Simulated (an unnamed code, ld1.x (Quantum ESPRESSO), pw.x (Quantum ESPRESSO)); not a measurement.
**palladium (Pd): does the TM potential hold in the solid?**

palladium (Pd), norm-conserving Troullier–Martins (Kleinman–Bylander form), made with ld1.x (Quantum ESPRESSO) 7.5 (PBE, scalar-relativistic). Core [Kr], reference 4d10 5s0 5p0. Waves: 5p (bound, empty): rc 3.65 bohr; 4d (bound): rc 1.25 bohr; 5s (bound, empty): rc 1.90 bohr. Local part: the s channel. Core correction: none.

Atomic tests: cutoffs needed: 70 Ry and 90 Ry (the cutoffs (Ry, on a coarse ladder) from which the occupation-weighted sum of valence levels, in a spherical-Bessel basis at the reference potential, stays within 10 and 1 mRy of its value at 400 Ry); ghost test: no extra level below or beside the all-electron valence levels (p, d, s, f tested) (spherical-Bessel basis up to 400 Ry, 20 bohr box); largest excitation error: -2024 meV (all-electron minus pseudo) for 4d6 5s0 5p0, out of 7 test configurations.

Crystal test: sc Pd in pw.x 7.5, no spin, 13³ k-points, Fermi–Dirac smearing 0.01 Ry, cutoffs 110/440 Ry. The reference is all-electron LAPW (unnamed code) with the same functional, mesh and smearing; V0 and B0 come from Birch–Murnaghan fits to the pressures at five volumes. Errors are pseudo minus all-electron; Δ is the rms difference of the E(V) curves that follow from these fits, minima aligned, over ±6 % about the mean V0. Mesh and smearing are coarse, so the numbers serve the comparison and aren't converged zero-temperature values; the lattice is a test structure that the element need not adopt.

```json
{"V (Å³/atom)": "17.046", "P all-electron (GPa)": "6.62", "P pseudo (GPa)": "11.39"}
{"V (Å³/atom)": "17.494", "P all-electron (GPa)": "2.85", "P pseudo (GPa)": "7.02"}
{"V (Å³/atom)": "17.943", "P all-electron (GPa)": "-0.36", "P pseudo (GPa)": "3.31"}
{"V (Å³/atom)": "18.392", "P all-electron (GPa)": "-3.09", "P pseudo (GPa)": "0.14"}
{"V (Å³/atom)": "18.840", "P all-electron (GPa)": "-5.40", "P pseudo (GPa)": "-2.56"}
```

All-electron: a0 = 2.615 Å (V0 = 17.89 Å³/atom), B0 = 120.2 GPa.

Pseudopotential: mean pressure error (GPa): +3.73; a0 (Å): 2.641; a0 error (%): +0.97; B0 error (%): -1.1; Δ (meV/atom): 13.9. The largest radius (3.65 bohr) exceeds half the bond length (2.47 bohr), so the spheres overlap, which is one possible source of error among others. This is a poor potential for the solid.

Q: At the middle volume, how do free energy and pressure move when the wave cutoff is lowered (ecutrho kept at four times it)?

A:

| cutoff (Ry) | shift of F (meV/atom) | shift of P (GPa) |
| --- | --- | --- |
| 50 | +1946.6 | -80.73 |
| 66 | +172.7 | -11.38 |
| 88 | +2.2 | -0.11 |

The run at the middle volume (84 k-points, 8 iterations) took about 25 s on one core of a shared host (Neoverse-V1, 32 threads, 247 GiB, load 26).
